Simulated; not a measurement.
Computed with an electronic-structure code, DFT PBE, scalar-relativistic, plane waves, PAW. All cells share a 420 eV cutoff and Γ-centred k meshes spaced about 0.3 Å⁻¹ or finer (0.25 for metals, 2π included). No spin polarisation.

All energies are static (0 K, no zero-point motion).

Two relaxed structures of In2Ga3As3:

A.

```
CELL_PARAMETERS angstrom
4.09160 0.00000 0.00000
0.00000 4.09160 0.00000
0.00000 0.00000 12.85163
ATOMIC_POSITIONS crystal
In 0.50000 0.00000 0.35286
In 0.00000 0.50000 0.64714
Ga 0.50000 0.00000 0.88868
Ga 0.00000 0.00000 0.50000
Ga 0.00000 0.50000 0.11132
As 0.50000 0.50000 0.77825
As 0.50000 0.50000 0.22175
As 0.00000 0.00000 0.00000
```

B.

```
CELL_PARAMETERS angstrom
4.16760 0.00000 0.00000
0.00000 4.16760 0.00000
0.00000 0.00000 12.54523
ATOMIC_POSITIONS crystal
In 0.50000 0.00000 0.87057
In 0.00000 0.50000 0.12943
Ga 0.00000 0.50000 0.62679
Ga 0.50000 0.00000 0.37321
Ga 0.00000 0.00000 0.50000
As 0.50000 0.50000 0.73878
As 0.50000 0.50000 0.26122
As 0.00000 0.00000 0.00000
```

**Question.** Which placement of the atoms is lower in energy, and by how much?

**Answer.** A is lower, by 36 meV/atom. The two share one framework of sites and differ in which element sits where. A has space group P-4m2 (No. 115), 26.9 Å³/atom and no gap on its mesh; B has space group P-4m2 (No. 115), 27.2 Å³/atom and no gap. Counting As atoms around Ga and In (those within 1.25 times the shortest such distance or 1.15 times the sum of covalent radii; the shortest distance is added where it exceeds 1.18 times the sum of covalent radii; a slash parts the counts of unlike sites), A has In 2, Ga 4/8 from 4.6 Å and B has In 4, Ga 2/8 from 4.2 Å. In A, around In lie 2 As at 2.65 Å and 2 Ga at 2.79 Å; Ga on a site of symmetry 2mm has 4 As at 2.49–2.50 Å; As on a site of symmetry 2mm has 2 Ga at 2.49 Å and 2 In at 2.65 Å; 2 more sites not described. In B, In is surrounded by 4 As at 2.64–2.66 Å; around Ga on a site of symmetry 2mm lie 2 As at 2.51 Å and 2 Ga at 2.62 Å; As on a site of symmetry 2mm has 2 Ga at 2.51 Å and 2 In at 2.66 Å; 2 more sites not described. Both come from invented guesses.

Timing: 6 of the runs behind this (PBE cell relaxation; inputs of 8 atoms) needed 37 s to 3.6 min of wall time each (median 90 s), on one thread of Intel Xeon 6975P-C (Granite Rapids). Launch command: `dft run input.yaml --threads 1 --pin off --max-ram 2560MiB --backend cpu --events-out ev --progress --plain --runs-dir out`. The hosts were shared with other jobs. The program was a development build.
